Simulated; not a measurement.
Single points with PBE, PAW, spin-restricted, at the geometries given.

Task: Rank them by formation energy per atom at these unrelaxed geometries, against the elements' usual phases, most negative first.
A.
Ag2As (420 eV, 7×7×7 mesh on the cell that ran, as a rule the primitive one, cold 0.101 eV)
```
As Ag
1.0
     0.00000    3.37218    3.37218
     3.37218    0.00000    3.37218
     3.37218    3.37218    0.00000
As Ag
1 2
Direct
  0.00000 0.00000 0.00000
  0.25000 0.25000 0.25000
  0.75000 0.75000 0.75000
```
B.
HgPd (420 eV, 11×11×9 mesh on the cell that ran, as a rule the primitive one, fermi-dirac 0.0939 eV)
```
Hg Pd
1.0
     3.08252    0.00000    0.00000
     0.00000    3.08252    0.00000
     0.00000    0.00000    3.69686
Hg Pd
1 1
Direct
  0.00000 0.00000 0.00000
  0.50000 0.50000 0.50000
```
C.
As2SO2 (420 eV, 8×8×2 mesh on the cell that ran, as a rule the primitive one, fermi-dirac 0.1 eV)
```
O S As
1.0
     1.77382    3.07235    0.00000
    -1.77382    3.07235    0.00000
     0.00000    0.00000   12.61877
O S As
4 2 4
Direct
  0.33330 0.33340 0.06610
  0.66660 0.66670 0.56610
  0.33330 0.33340 0.43390
  0.66670 0.66670 0.93390
  0.00000 0.00000 0.25000
  0.00000 0.00000 0.75000
  0.33330 0.33340 0.89298
  0.66660 0.66670 0.39298
  0.33330 0.33340 0.60702
  0.66670 0.66670 0.10702
```

Result: C (-0.38 eV), B (-0.18 eV), A (0.29 eV).

Origins: HgPd, a known structure type with other elements, at an estimated volume; As2SO2, a known structure type with other elements, at an estimated volume; Ag2As, a known structure type with other elements, at an estimated volume.

Cost: 3 timed runs behind this (inputs of 2 to 10 atoms) took 11 to 67 s of wall time each, on one thread (processor not recorded). The program was a development build.
